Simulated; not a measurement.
# Transmission past a defect: Mo wire along [111], 4 atoms a period, CO placed on top of one Mo, part 2 of 5

What does the defect do to the conductance?

DFT PBE, plane waves, PAW; relaxation of a wire's period (the session's first sound run).

So far. Step 2 (Relaxing the period): The cell's length comes to 2.725 Å with spin left out.

### Step 3. The wire at its relaxed period

This step: DFT PBE, plane waves, PAW; channels and complex bands of a perfect wire.

At the relaxed period the Bloch states of the perfect wire are found at each energy: those that move forward count the open channels, and those that decay describe how a disturbance dies away inside the wire itself. An energy step of 0.035 eV is under the 0.039 eV that the program asks for its thermal average at 300 K.

input.yaml

```yaml
crystal:
  lattice:
    - [11.269, 0.0, 0.0]
    - [0.0, 9.38, 0.0]
    - [0.0, 0.0, 2.7254337857]
  atoms:
    - { symbol: Mo, position: [0.326138264, 0.500006887, 0.0] }
    - { symbol: Mo, position: [0.499996222, 0.374747849, 0.284461859] }
    - { symbol: Mo, position: [0.499996222, 0.625265925, 0.715538141] }
    - { symbol: Mo, position: [0.67385418, 0.500006887, 0.0] }
kpoints:
  mp_grid: { grid: [1, 1, 30] }
scf:
  occupations: { method: fermi_dirac, width: 0.05 }
hamiltonian:
  xc: pbe
output:
  transmission:
    e_range: [-1.26, 1.26]
    de: 0.035
    kmesh: [1, 1]
    reduced_basis: true
    leads: [[0, 0]]
basis:
  ecutwfc: "350 eV"
```

Started as:

```bash
$ dft run input.yaml --threads 4 --pin off --max-ram 16384MiB --backend cpu --events-out ev --progress --plain --runs-dir out
```

Numbers of over 12 decimals in the logs are rounded to 6 here.

Output:

```text
Warning: basis.ecutwfc = 350 eV is below the records' recommended 420 eV, and the density's cutoff is lower with it unless basis.ecutrho_ratio is high enough to keep the records' density cutoff: compare with a run at a higher cutoff
[...]
Crystal: 4 atoms, lattice volume = 288.087 Å³
Basis set: ecut = 350 eV, 4263 PW (Γ)
Bands: 34, of which v1, the nominal top of the filled ones, is band 28 counted from 1 (27 counted from 0)
Symmetry: 4 space group operations
[...]
k-points: 16 of 30
[...]
SCF iter   1: F=—  HF=-19815.655011 eV  |F-HF|=—  |Δ(HF+E_count)|=         —  Δρ=1.01e-2  dr2=8.05e-1  ethr=1.77e-3  ⟨swp⟩=8.0  Hψ=2501  notcnv=0
[...]
SCF iter  10: F=-19815.603570 eV  HF=-19815.603570 eV  |F-HF|=2.34e-9  |Δ(HF+E_count)|=   6.24e-8  Δρ=1.23e-6  dr2=5.13e-9  ethr=1.79e-10  ⟨swp⟩=3.9  Hψ=1335  notcnv=0
SCF 1 converged in 10 iterations: F = -19815.603570 eV  dr2 = 5.13e-9
[...]
transmission: 4 of 24 steps passed
transmission: 8 of 24 steps passed
[...]
transmission: 24 of 24 steps passed
SCF converged after 10 iterations
Free energy (F): -19815.603570 eV
[...]
Internal energy: -19815.558481 eV  (E = F + TS)
E sigma→0 (E₀):  -19815.581026 eV
Entropy (-TS):   -0.045089 eV (-11.272 meV/atom)
Fermi energy:    1.671070 eV
[...]
--- Band table (eV; the first three rows and the last of 16) ---
  k-point 0: bands = [... 24 lower, 0.0708, 0.5089, 1.0648, 1.5719, 1.6017, 2.5524, 2.5775, 2.5853, ... 2 higher]
  k-point 1: bands = [... 24 lower, 0.0719, 0.5117, 1.0170, 1.5058, 1.6248, 2.4950, 2.5906, 2.6100, ... 2 higher]
  k-point 2: bands = [... 24 lower, 0.1017, 0.5159, 0.9052, 1.3379, 1.6755, 2.3881, 2.5753, 2.5932, ... 2 higher]
  k-point 15: bands = [... 24 lower, 1.0535, 1.1843, 1.6302, 2.4190, 2.7232, 2.7819, 3.1111, 3.4683, ... 2 higher]
--- Transmission ---
  basis      : 779 plane waves across, 4 finite elements along
  points     : 1, standing for a mesh of 1 x 1
  filling    : by the input's occupations and mesh, since the crystals that have channels conduct as metals do. If one of these is a semiconductor, that mesh has misplaced its level
  energies   : 73 from -1.260000 to 1.260000 eV about the Fermi level, 0.035000 eV apart; the leads are filled to 0.000000 eV, and channels, transmission and decay are at 0.000000 eV
  crystal 0  : Mo4, at the sites [0, 0], period 2.7254 Å: whole cells are its period
    offset         : up to 0.0000 Å between an atom of the period and one for which it stands
    filled         : 2.1 meV under the level at which it is neutral
    channels       : 4.000000e0 a spin
    conductance    : 3.0275e14 S/m² at 300 K; may be off by some 0.1 % by where its bands' edges are placed, 0.2 % from the distance to neutral
```

It took 2.1 min on 4 threads of Arm Neoverse V2, shared host; peak memory 1.3 GiB.

In the SCF lines HF is the Harris–Foulkes energy and dr2 the Hartree energy of the density residual, in eV; the loop may stop once dr2 is under the threshold and the program's other checks hold. Hψ counts applications of the Hamiltonian.

This step gave:

| Quantity | Value |
| --- | --- |
| energy at zero smearing | -19815.5810 eV |
| channels at the energy nearest the Fermi level, one spin | 4 |
| conductance of the lead as this run defines it | 4.130 G₀ |
| band gap | 0 eV |

The open channels of the lead, one spin by energy, zero at the Fermi level:

```csv
energy (eV),"open channels of the lead, one spin"
-1.190,5
-1.085,2
-1.015,4
-0.910,6
-0.805,6
-0.700,6
-0.595,6
-0.490,4
-0.385,5
-0.315,5
-0.210,5
-0.105,5
0.000,4
0.105,4
0.210,4
0.315,6
0.385,6
0.490,6
0.595,8
0.700,8
0.805,7
0.910,7
1.015,6
1.085,5
1.190,7
```

The slowest values at each energy, most degenerate partners merged, listed up to 1.5 1/Å. Im kz of the slowest decaying states against energy, zero at the Fermi level:

```csv
energy (eV),decay 1 (Å⁻¹),decay 2 (Å⁻¹),decay 3 (Å⁻¹),decay 4 (Å⁻¹)
-1.190,0.144,0.177,0.188,0.357
-1.085,0.0134,0.122,0.178,0.187
-1.015,0.0940,0.186,0.215,0.322
-0.910,0.187,0.245,0.290,0.380
-0.805,0.192,0.241,0.269,0.367
-0.700,0.148,0.196,0.290,0.352
-0.595,0.0364,0.135,0.197,0.309
-0.490,0.0198,0.106,0.194,0.265
-0.385,0.132,0.188,0.225,0.292
-0.315,0.140,0.183,0.275,0.293
-0.210,0.134,0.170,0.246,0.357
-0.105,0.0839,0.153,0.209,0.347
0.000,0.0735,0.0891,0.127,0.158
0.105,0.0498,0.0620,0.123,0.136
0.210,0.0603,0.128,0.146,0.175
0.315,0.125,0.162,0.205,0.288
0.385,0.107,0.170,0.221,0.277
0.490,0.0509,0.178,0.242,0.260
0.595,0.181,0.239,0.259,0.305
0.700,0.179,0.211,0.273,0.278
0.805,0.144,0.163,0.175,0.233
0.910,0.0534,0.127,0.138,0.254
1.015,0.0609,0.164,0.213,0.272
1.085,0.0171,0.0546,0.187,0.250
1.190,0.0187,0.216,0.217,0.278
```

By hand: the program gives 3.0275 × 10^14 S/m² over the cell's cross-section of 105.70 Å² = 1.057 × 10^-18 m², so one cell conducts 3.200 × 10^-4 S. Divided by G0 = 2e²/h = 7.748 × 10^-5 S this is 4.13 G0, a resistance of 3.12 kΩ.

At the computed energy nearest the Fermi level there are 4 channels a spin, and the thermal average gives 4.13 G₀.

(Part 2 of 5 ends here.)

[Logs are printed without paths, hosts, clocks, repeated set-up lines and the standing remarks that a program may print on its own settings, such as how far it seeks lower states.]

[Hosts, paths, dates, database ids (printed as entryN), source tags and the programs' standing remarks are cut or masked in the printed files.]
